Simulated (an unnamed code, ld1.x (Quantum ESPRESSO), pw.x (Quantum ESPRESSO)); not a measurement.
Equation-of-state test of one PAW potential (zirconium (Zr))

| Quantity | Value |
| --- | --- |
| Element | Zr (Z = 40) |
| Generator | ld1.x (Quantum ESPRESSO) 7.5 |
| Type | PAW |
| Functional | PBE |
| Relativity | scalar-relativistic |
| Frozen core | [Ar] 3d10 |
| Valence charge | 12 |
| Reference configuration | 4s2 4p6 4d2 5s2 5p0 |
| Partial waves | 4s (bound): rcut 1.55, rcutus 1.85 bohr; 5s (bound): rcut 1.55, rcutus 1.85 bohr; 4p (bound): rcut 2.50, rcutus 2.75 bohr; 5p (bound, empty): rcut 2.50, rcutus 2.75 bohr; 4d (bound): rcut 1.60, rcutus 1.80 bohr; 4d channel at 0.4 Ry: rcut 1.60, rcutus 1.80 bohr |
| Local potential | all-electron potential smoothed inside 2.70 bohr (lloc = -1) |
| Core correction | none |
| Augmentation charge | PSQ, inside the norm-conserving radii |

Crystal test: fcc Zr in pw.x 7.5, no spin, 13³ k-points, Fermi–Dirac smearing 0.01 Ry, cutoffs 45/360 Ry. The reference is all-electron LAPW (unnamed code) with the same functional, mesh and smearing; V0 and B0 come from Birch–Murnaghan fits to the pressures at five volumes. Errors are pseudo minus all-electron; Δ is the rms difference of the E(V) curves that follow from these fits, minima aligned, over ±6 % about the mean V0. Mesh and smearing are coarse, so the numbers serve the comparison and aren't converged zero-temperature values; the lattice is a test structure that the element need not adopt.

All-electron: a0 = 4.534 Å (V0 = 23.31 Å³/atom), B0 = 89.0 GPa.

Problem. How far does the potential miss the all-electron equation of state?

Solution. mean pressure error (GPa): +0.44; a0 (Å): 4.542; a0 error (%): +0.16; B0 error (%): +1.2; Δ (meV/atom): 2.2. Atomic configuration tests: test run stopped at test 3 of 7 (negative rho).

```tsv
V (Å³/atom)	P all-electron (GPa)	P pseudo (GPa)
22.068	5.32	5.89
22.648	2.68	3.18
23.229	0.31	0.74
23.810	-1.83	-1.45
24.390	-3.75	-3.42
```

Problem. At the middle volume, how do free energy and pressure move when the wave cutoff is lowered (ecutrho held at 360 Ry)?

Solution.

| cutoff (Ry) | shift of F (meV/atom) | shift of P (GPa) |
| --- | --- | --- |
| 20 | +553.8 | -12.80 |
| 27 | +76.0 | -2.95 |
| 36 | +4.5 | +0.01 |

Input at the middle volume:

```
&control
  calculation='scf', prefix='x', pseudo_dir='./', outdir='./tmp', tstress=.true., disk_io='low'
/
&system
  ibrav=0, nat=1, ntyp=1, ecutwfc=45, ecutrho=360, nbnd=14,
  occupations='smearing', smearing='fd', degauss=0.01
/
&electrons
  conv_thr=1e-09, mixing_beta=0.4, electron_maxstep=70
/
ATOMIC_SPECIES
Zr 1.0 Zr.UPF
CELL_PARAMETERS angstrom
  0.00000000 2.26464521 2.26464521
  2.26464521 0.00000000 2.26464521
  2.26464521 2.26464521 0.00000000
ATOMIC_POSITIONS crystal
Zr 0.0000 0.0000 0.0000
K_POINTS automatic
13 13 13 0 0 0
```

```bash
pw.x < Zr.scf.in > Zr.scf.out
```

Lines of the output:

```
Message from routine setup:
     using ibrav=0 with symmetry is DISCOURAGED, use correct ibrav instead
     lattice parameter (alat)  =       6.0522  a.u.
     unit-cell volume          =     156.7571 (a.u.)^3
     number of electrons       =        12.00
     number of Kohn-Sham states=           14
     kinetic-energy cutoff     =      45.0000  Ry
     charge density cutoff     =     360.0000  Ry
     scf convergence threshold =      1.0E-09
     Exchange-correlation= SLA  PW   PBX  PBC
     number of k points=    84  Fermi-Dirac smearing, width (Ry)=  0.0100
     iteration #  1     ecut=    45.00 Ry     beta= 0.40
     total energy              =    -307.21454051 Ry
     estimated scf accuracy    <       0.09519046 Ry
     iteration #  2     ecut=    45.00 Ry     beta= 0.40
     total energy              =    -307.21182970 Ry
     estimated scf accuracy    <       0.02191200 Ry
     iteration #  3     ecut=    45.00 Ry     beta= 0.40
     total energy              =    -307.21249166 Ry
     estimated scf accuracy    <       0.00037631 Ry
     iteration #  4     ecut=    45.00 Ry     beta= 0.40
     total energy              =    -307.21255130 Ry
     estimated scf accuracy    <       0.00000050 Ry
     iteration #  5     ecut=    45.00 Ry     beta= 0.40
     total energy              =    -307.21255266 Ry
     estimated scf accuracy    <       0.00000041 Ry
     iteration #  6     ecut=    45.00 Ry     beta= 0.40
     total energy              =    -307.21255280 Ry
     estimated scf accuracy    <       0.00000003 Ry
     iteration #  7     ecut=    45.00 Ry     beta= 0.40
     total energy              =    -307.21255281 Ry
     estimated scf accuracy    <          7.6E-09 Ry
     iteration #  8     ecut=    45.00 Ry     beta= 0.40
     total energy              =    -307.21255281 Ry
     estimated scf accuracy    <          1.1E-09 Ry
     iteration #  9     ecut=    45.00 Ry     beta= 0.40
     the Fermi energy is    13.9186 ev
!    total energy              =    -307.21255281 Ry
     estimated scf accuracy    <          1.5E-10 Ry
     smearing contrib. (-TS)   =      -0.00677928 Ry
     The total energy is F=E-TS. E is the sum of the following terms:
     one-electron contribution =     -15.61603015 Ry
     hartree contribution      =      14.37738482 Ry
     xc contribution           =     -11.80810547 Ry
     ewald contribution        =     -77.13646491 Ry
     one-center paw contrib.   =    -217.02255784 Ry
     convergence has been achieved in   9 iterations
          total   stress  (Ry/bohr**3)                   (kbar)     P=        7.41
```

The run at the middle volume (84 k-points, 9 iterations) took about 16 s on one core of a shared host (Neoverse-V1, 32 threads, 247 GiB, load 32).
